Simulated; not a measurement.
The calculation used DFT PBE, scalar-relativistic, plane waves, PAW. All cells share a 420 eV cutoff and Γ-centred k meshes spaced at most about 0.3 Å⁻¹ (about 0.25 or finer for metals, 2π included). No spin polarisation.

The zero of energy is the elements' standard structures at the same level (O₂ as a molecule); no fitted shifts are applied.

These are static total energies at zero pressure. Only the structures computed here compete, so a lower one can exist. The zero gap may come from the functional, which often closes small gaps. The reference form of S is held partly by dispersion forces, which this level lacks.

A search for Zn₄SO₃ gave 4 distinct relaxed structures. Coordination counts O or S atoms around Zn (for each partner element, those within 1.25 times its shortest distance or 1.15 times the sum of covalent radii, where it is the nearest in units of that sum or under 1.3; a plus sign parts groups by distance over the sum of covalent radii; a slash parts the counts of unlike sites). Cells relaxed within their symmetry can be saddle points.

Question: Which structure of Zn₄SO₃ came out lowest?

Answer: The one with S and O ordered on zinc blende sites, space group P-4m2 (No. 115), reached from: S and O ordered on zinc blende sites. It has a = 3.459 Å, c = 9.351 Å, 14.0 Å³/atom, no gap on the mesh. Around Zn on its first site lie 4 O at 2.02 Å; around Zn on its second site lie 2 O at 2.04 Å and 2 S at 2.29 Å; S has 4 Zn at 2.29 Å; O on a site of symmetry 2mm has 4 Zn at 2.02–2.04 Å; 1 more site not described. Its energy over the elements is −1.20 eV/atom. It lies below the elements, which doesn't yet make it stable against other compounds or structures. An observed structure of this formula, if there is one, may be missing.

```cif
data_structure
_symmetry_space_group_name_H-M 'P 1'
_symmetry_Int_Tables_number 1
_cell_length_a 3.4588
_cell_length_b 3.4588
_cell_length_c 9.3507
_cell_angle_alpha 90.000
_cell_angle_beta 90.000
_cell_angle_gamma 90.000
_cell_volume 111.87
loop_
_atom_site_label
_atom_site_type_symbol
_atom_site_fract_x
_atom_site_fract_y
_atom_site_fract_z
_atom_site_occupancy
Zn1 Zn 0.50000 0.00000 0.61166 1
Zn2 Zn 0.00000 0.50000 0.83917 1
Zn3 Zn 0.50000 0.00000 0.16083 1
Zn4 Zn 0.00000 0.50000 0.38834 1
S1 S 0.50000 0.50000 0.00000 1
O1 O 0.00000 0.00000 0.72386 1
O2 O 0.00000 0.00000 0.27614 1
O3 O 0.50000 0.50000 0.50000 1
```

Question: How much higher is the P4/mmm structure with 12.0 Å³/atom and coordination Zn 2+4/4+2 (reached from: S and O ordered on rock salt sites)?

Answer: 246 meV/atom. Its gap on the mesh is 0.40 eV.

Question: How much higher is the P-43m structure with 14.0 Å³/atom and coordination Zn 4 (reached from: S and O ordered on zinc blende sites)?

Answer: 10 meV/atom. Its gap on the mesh is 0.43 eV.

Some types were kept out of the candidates beforehand, so the set may lack a known form.
